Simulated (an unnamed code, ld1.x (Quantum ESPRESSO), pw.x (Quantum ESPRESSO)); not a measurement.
**Equation-of-state test of one TM potential (B (Z = 5))**

```
Element                 : boron (B)
Generator               : ld1.x (Quantum ESPRESSO) 7.5
Type                    : norm-conserving Troullier–Martins (Kleinman–Bylander form)
Functional              : PBEsol
Relativity              : scalar-relativistic
Frozen core             : [He]
Valence charge          : 3
Reference configuration : 2s2 2p1
Partial waves           : 2p (bound): rc 4.05 bohr; 3d channel at 0.4 Ry: rc 3.70 bohr; 2s (bound): rc 1.55 bohr
Local potential         : the s channel
Core correction         : none
```

Atomic tests: cutoffs needed: 18 Ry and 50 Ry (the cutoffs (Ry, on a coarse ladder) from which the occupation-weighted sum of valence levels, in a spherical-Bessel basis at the reference potential, stays within 10 and 1 mRy of its value at 400 Ry); ghost test: no extra level below or beside the all-electron valence levels (p, d, s, f tested) (spherical-Bessel basis up to 400 Ry, 20 bohr box); configuration tests: 1 of 7 tests not solved or not reliable.

Crystal test: fcc B in pw.x 7.5, no spin, 18³ k-points, Fermi–Dirac smearing 0.01 Ry, cutoffs 60/240 Ry. The reference is all-electron LAPW (unnamed code) with the same functional, mesh and smearing; V0 and B0 come from Birch–Murnaghan fits to the pressures at five volumes. Errors are pseudo minus all-electron; Δ is the rms difference of the E(V) curves that follow from these fits, minima aligned, over ±6 % about the mean V0. Mesh and smearing are coarse, so the numbers serve the comparison and aren't converged zero-temperature values; the lattice is a test structure that the element need not adopt.

| V (Å³/atom) | P all-electron (GPa) | P pseudo (GPa) |
| --- | --- | --- |
| 5.544 | 15.12 | -194.40 |
| 5.690 | 6.84 | -186.33 |
| 5.836 | -0.51 | -178.49 |
| 5.982 | -7.04 | -170.93 |
| 6.128 | -12.83 | -163.66 |

All-electron: a0 = 2.856 Å (V0 = 5.83 Å³/atom), B0 = 278.7 GPa.

Pseudopotential: converged, but broken (pressure over 100 GPa off). The pressure does not cross zero within the volumes sampled, so no fit is given. The largest radius (4.05 bohr) exceeds half the bond length (1.91 bohr), so the spheres overlap, which is one possible source of error among others. The pseudo pressure rises with volume over the whole range, a mechanical instability. Atomic configuration tests: 1 of 7 tests not solved or not reliable. A pressure error of this size marks a broken potential; the numbers have no physical meaning.

Question: At the middle volume, how do free energy and pressure move when the wave cutoff is lowered (ecutrho kept at four times it)?

Answer:

```tsv
cutoff (Ry)	shift of F (meV/atom)	shift of P (GPa)
27	+19.2	+0.19
36	+15.4	-0.32
48	+4.4	-0.50
```

The run at the middle volume (195 k-points, 5 iterations) took about 2.5 s on one core of a shared host (Neoverse-V2, 96 threads, 371 GiB, load 43).
